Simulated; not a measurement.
**Trial structures of LuSc2N3: starts and ends**

Method: DFT PBE, scalar-relativistic, plane waves, PAW. All cells share a 420 eV cutoff and Γ-centred k meshes spaced at most about 0.3 Å⁻¹ (about 0.25 or finer for metals, 2π included). No spin polarisation in the final relaxations.

Each guess was relaxed in cell and atoms at zero pressure, within the symmetry of its start. Temperature and zero-point effects are left out. Coordination counts N atoms around Lu and Sc (those within 1.25 times the shortest such distance or 1.15 times the sum of covalent radii; a plus sign parts nearer from farther groups; the shortest distance is added where it is long for a bond; a slash parts the counts of unlike sites).

```
guess      made from  start group  V start (Å³/atom)  end group  V end (Å³/atom)  coordination at the end  gap on mesh (eV)  E over the lowest end (meV/atom)
    1    random cell       P4/mmm               15.9     P4/mmm             17.7               Lu 2, Sc 6                 0                                86
    2    random cell         P6mm               17.0     P6/mmm             13.1           Lu 2+6, Sc 2+3                 0                               597
    3   CsCu3S2 type        P-3m1               18.0     P6/mmm             13.5   Lu 12 from 3.2 Å, Sc 6                 0                               281
    4    random cell         P4mm               17.9          ?                ?                        ?                 ?                                 ?
    5  Eu2Al3Ag type         R-3m               15.6       R-3m             15.8               Lu 6, Sc 3                 0                                 0
```

Guess 4 as it starts:

```yaml
crystal:
  lattice:
    - [4.11239, 0.00000, 0.00000]
    - [0.00000, 4.11239, 0.00000]
    - [0.00000, 0.00000, 6.34393]
  atoms:
    - { symbol: Lu, position: [0.00000, 0.00000, 0.35622] }
    - { symbol: Sc, position: [0.50000, 0.50000, 0.49434] }
    - { symbol: Sc, position: [0.50000, 0.50000, 0.01143] }
    - { symbol: N, position: [0.50000, 0.00000, 0.77442] }
    - { symbol: N, position: [0.00000, 0.50000, 0.77442] }
    - { symbol: N, position: [0.00000, 0.00000, 0.96608] }
```

Question: Fill in the missing row: what does this guess relax into, and where does it rank?

Answer: It ends in space group P4mm (No. 99), with a = 3.246 Å, c = 8.786 Å, 15.4 Å³/atom and no gap. It lies 0.64 eV/atom over the lowest end, above guess 2 and so the highest of the set. Counting N atoms around Lu and Sc, this end has Lu 1, Sc 4/8 and the lowest (guess 5) has Lu 6, Sc 3.

Space group P4mm (No. 99). a = 3.246 Å, b = 3.246 Å, c = 8.786 Å, α = 90.00°, β = 90.00°, γ = 90.00°
| atom | site | symmetry | x | y | z |
| --- | --- | --- | --- | --- | --- |
| Lu | 1a | 4mm | 0.0000 | 0.0000 | 0.2677 |
| Sc | 1b | 4mm | 0.5000 | 0.5000 | 0.6099 |
| Sc | 1b | 4mm | 0.5000 | 0.5000 | 0.9434 |
| N | 2c | 2mm. | 0.5000 | 0.0000 | 0.7580 |
| N | 1a | 4mm | 0.0000 | 0.0000 | 0.0401 |

Energies over the elements count from the elements' standard structures at the same level (N₂ as a molecule), with no fitted energy shifts.

Question: Is the lowest end bound against the elements?

Answer: Yes: its formation energy is −0.98 eV/atom. A negative formation energy is needed for stability but isn't enough: competing phases decide.

Cells relaxed within their symmetry can be saddle points. A lower structure may well exist outside this small set. Some structure types and database cells were kept out of the candidates from the start, so a known form may be missing.

Run times: 5 of the runs behind this (PBE cell relaxation; inputs of 6 atoms) took 85 s to 11 min of wall time each (median 3.3 min), on one thread of Arm Neoverse V1. Launch command: `dft run input.yaml --threads 1 --pin off --max-ram 2560MiB --backend cpu --events-out ev --progress --plain --runs-dir out`. The hosts were shared with other jobs. The program was a development build.
